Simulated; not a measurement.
ZrSi7: start and end of a relaxation

The guess for ZrSi7 was made by a generator: random cell by space group and Wyckoff sites (P6mm, No. 183). Lengths were set from tabulated atomic sizes, so they are only a guess.

start:

Space group P6mm (No. 183). a = 4.624 Å, b = 4.624 Å, c = 6.879 Å, α = 90.00°, β = 90.00°, γ = 120.00°
```csv
atom,site,symmetry,x,y,z
Zr,1a,6mm,0.0000,0.0000,0.9887
Si,3c,2mm,0.5000,0.0000,0.9735
Si,3c,2mm,0.5000,0.0000,0.7046
Si,1a,6mm,0.0000,0.0000,0.2878
```

These are results of DFT PBE, scalar-relativistic, plane waves, PAW, not measurements. Cutoff 420 eV, Gaussian smearing, Γ-centred meshes. Cell and atoms relax first on a coarse mesh, the cell is then made exact in the group found at 0.06 to 0.08 Å, and last on a converged mesh; the steps can't lower the symmetry of their start. No spin polarisation.

end:

Space group P6/mmm (No. 191). a = 5.218 Å, b = 5.218 Å, c = 5.218 Å, α = 90.00°, β = 90.00°, γ = 120.00°
| atom | site | symmetry | x | y | z |
| --- | --- | --- | --- | --- | --- |
| Zr | 1b | 6/mmm | 0.0000 | 0.0000 | 0.5000 |
| Si | 6i | 2mm | 0.5000 | 0.0000 | 0.7589 |
| Si | 1a | 6/mmm | 0.0000 | 0.0000 | 0.0000 |

The symmetry goes from P6mm (No. 183) to P6/mmm (No. 191). The volume per atom shrinks by 3.4 %, from 15.9 to 15.4 Å³. The shortest distance goes from 1.85 Å (Si–Si) to 2.52 Å (Si–Si). The end is written in a standard setting, so origin, axes and order of atoms can differ from the start's.

- Volume per atom: 15.38 Å³
- Density: 3.88 g/cm³
- Energy over the elements: +0.04 eV/atom
- Gap on the 6×6×6 mesh of the 8-atom cell: 0 eV (a metal)

Formation energies are uncorrected and refer to the elements' standard structures at the same level. It can't be a ground state, since the elements alone are lower.

The last run used Gaussian smearing of 0.10 eV. For metals, differences of a few meV/atom aren't resolved. A later test with randomly moved atoms ended 2 meV/atom higher, in Amm2 at a loose tolerance, which is no clear verdict on its stability. Another cell of the same search, in P2_1, lies 38 meV/atom lower, so this cell isn't the stable form at this level.

Wall-clock times, where recorded: PBE single point (8 atoms), 7.1 s on one thread; PBE cell relaxation (3 runs, 8 to 16 atoms), 12 to 66 s each on 1 to 4 threads. They ran on AMD EPYC 9R45 (Zen 5). Launch command of the longest: `dft run input.yaml --threads 4 --pin off --max-ram 10240MiB --backend cpu --events-out ev --progress --plain --runs-dir out`. Each time covers all that its run computed. The hosts were shared, so the times are rough. The program was a development build.
